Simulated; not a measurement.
Stability checks on a candidate for AlIn3Sb4

It was reached by relaxing an invented guess, and it needn't be the stable form of this composition.

Level of theory: DFT PBE, scalar-relativistic, plane waves, PAW. The final run on the 8-atom cell used 420 eV, a Γ-centred 8×8×4 mesh, 0.10 eV smearing and no spin polarisation.

```yaml
crystal:
  lattice:
    - [4.61398, 0.00000, 0.00000]
    - [0.00000, 4.61398, 0.00000]
    - [0.00000, 0.00000, 13.07367]
  atoms:
    - { symbol: Al, position: [0.50000, 0.50000, 0.00000] }
    - { symbol: In, position: [0.00000, 0.00000, 0.75769] }
    - { symbol: In, position: [0.00000, 0.00000, 0.24231] }
    - { symbol: In, position: [0.50000, 0.50000, 0.50000] }
    - { symbol: Sb, position: [0.50000, 0.00000, 0.88758] }
    - { symbol: Sb, position: [0.00000, 0.50000, 0.11242] }
    - { symbol: Sb, position: [0.50000, 0.00000, 0.37110] }
    - { symbol: Sb, position: [0.00000, 0.50000, 0.62891] }
```

Formation energies are uncorrected and refer to the elements' standard structures at the same level.

Question: These tests were run: energy against the elements; random kick, then relaxation without symmetry; phonons on a 2×2×1 q mesh. What do they show?

Answer:

| test | result |
| --- | --- |
| energy against the elements | −0.13 eV/atom |
| random kick, then relaxation without symmetry | returns |
| phonons on a 2×2×1 q mesh | no imaginary mode on the mesh, but the interpolation dips to 12i cm⁻¹ between its points |

It fails none of these tests outright. Other phases of the system weren't compared here, so this isn't yet thermodynamic stability. Undecided within the accuracy: phonons on a 2×2×1 q mesh.

Spin–orbit coupling, which can matter for Sb, is left out. The kick test ran on a coarse mesh. The run for the phonons used an 8×8×4 k mesh and Fermi–Dirac smearing of 0.15 eV.

Wall times, where recorded: PBE single point (8 atoms), 6.2 s; PBE cell relaxation (8 atoms), 82 s; PBE phonon run, 66 min. They ran on 4 threads of Arm Neoverse N1. Launch command: `dft run input.yaml --threads 4 --pin off --max-ram 8192MiB --backend cpu --events-out ev --progress --plain --runs-dir out`. Each time covers all that its run computed. The hosts were shared, and the program was a development build.
